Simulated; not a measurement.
**How far is this RbCaH3 from the hull?**

Theory: DFT PBE, scalar-relativistic, plane waves, PAW. All cells share a 420 eV cutoff and Γ-centred k meshes spaced at most about 0.3 Å⁻¹ (2π included). No spin polarisation.

Formation energies are uncorrected and refer to the elements' standard structures at the same level (H₂ as a molecule).

These are static total energies at zero pressure. With hydrogen, zero-point motion can shift formation energies by some tens of meV/atom.

The competitors are the elements and 4 reference phases of this chemical system (from databases or known types: CaH2, Rb2CaH4, RbCaH3, RbH), relaxed at the same level; other known phases may be missing.

The candidate was reached from: RbCaH3 type (Pm-3m) distorted into a subgroup, changed on relaxing.

```yaml
crystal:
  lattice:
    - [4.53818, 0.00000, 0.00000]
    - [0.00000, 4.53818, 0.00000]
    - [0.00000, 0.00000, 4.53818]
  atoms:
    - { symbol: Rb, position: [0.00000, 0.00000, 0.00000] }
    - { symbol: Ca, position: [0.50000, 0.50000, 0.50000] }
    - { symbol: H, position: [0.50000, 0.50000, 0.00000] }
    - { symbol: H, position: [0.00000, 0.50000, 0.50000] }
    - { symbol: H, position: [0.50000, 0.00000, 0.50000] }
```

The lowest competing mixture at this composition:

```csv
phase,space group,source,share of atoms,ΔE_f (eV/atom)
CaH2,Pnma (No. 62),Materials Project,0.6000,-0.564
RbH,Fm-3m (No. 225),Materials Project,0.4000,-0.160
```

Problem. What are the hull's energy here, the candidate's formation energy and its margin?

Solution. The hull lies at -0.402 eV/atom, the weighted sum of the last column. The candidate has -0.385 eV/atom, which is 17 meV/atom above it (18 meV/atom from unrounded values). The same end was reached from a cell as deposited in COD. That margin is within the range where metastable phases are often made. Checks: no imaginary mode on a 2×2×2 q mesh. It has the cubic perovskite type.
